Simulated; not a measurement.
Slab of hcp Ti (0001), 5 layers

The slab is cut from the hcp crystal, the stable phase, as relaxed on PAW files (16.12 Å³/atom), with 16 Å of vacuum and a dipole correction:

```
Ti
1.0
     2.86428    0.00000    0.00000
    -1.43214    2.48054    0.00000
     0.00000    0.00000   25.07560
Ti
5
Direct
  0.00000 0.00000 0.31904
  0.33333 0.66667 0.40952
  0.00000 0.00000 0.50000
  0.33333 0.66667 0.59048
  0.00000 0.00000 0.68096
```

Computed with an electronic-structure code; functional LDA, scalar-relativistic. Settings: a Γ-centred 16×16×1 k mesh, Fermi–Dirac smearing of 0.1 eV, no spin polarisation. Methods: LAPW: all electrons, basis error target 1 meV/atom; PAW: frozen-core files, cutoff 420 eV.

The bulk energy comes from a cell in the slab's orientation on a 16×16×9 mesh. The surface energy is (E(slab) − N·E(bulk))/2A at zero smearing, the mean of both faces; thin slabs carry quantum-size effects.

The PAW files were made under PBE.

Problem. As cut, the LAPW slab lies 2.093 eV above 5 atoms of bulk. What surface energy is that?

Solution. Over two faces of 7.10 Å² it is 147.3 meV/Å², and times 16.02 J/m² per eV/Å² that gives γ = 2.360 J/m².

```json
{"method": "LAPW", "γ as cut (J/m²)": "2.360", "γ relaxed (J/m²)": "?", "Φ as cut (eV)": "4.72", "Φ relaxed (eV)": "4.67"}
```

Problem. Fill in "γ relaxed (J/m²)" for the row "LAPW".

Solution. 2.230.

Problem. How do the spacings between the planes relax?

Solution. From the bottom face up: d12 -6.6 % of 2.269 Å, d23 +2.0 % of 2.269 Å, d34 +2.0 % of 2.269 Å, d45 -6.6 % of 2.269 Å.

Problem. A field of 0.3 V/Å is applied along the normal, atoms held. What follows?

Solution. LAPW finds an induced dipole of 0.1561 e·Å a cell (PAW 0.1561), that is 13.26 Å for 4πα over the area, against 8.87 Å between the outer atoms.

Problem. What changes if the images along the normal are cut off in place of the dipole correction?

Solution. LAPW then gives: no gap, work function 4.67 eV; PAW: no gap, work function 4.67 eV.

Problem. In the relaxed 1×1 cell, replace the outer, then the middle Ti by V, which changes a whole layer. What shift does this Z+1 picture give?

Solution. E(outer) − E(middle) = +0.16 eV by LAPW and +0.16 eV by PAW; a positive value puts the surface line at higher binding energy.

Run times: 14 timed runs behind this (inputs of 2 to 5 atoms) needed 1.4 to 60 s of wall time each (median 17 s), on 2 threads of Intel Xeon 6975P-C (Granite Rapids). Launch command: `dft run input.yaml --threads 2 --pin off --max-ram 4096MiB --backend cpu --events-out ev --progress --plain --runs-dir out`. The hosts were shared with other jobs. The program was a development build.
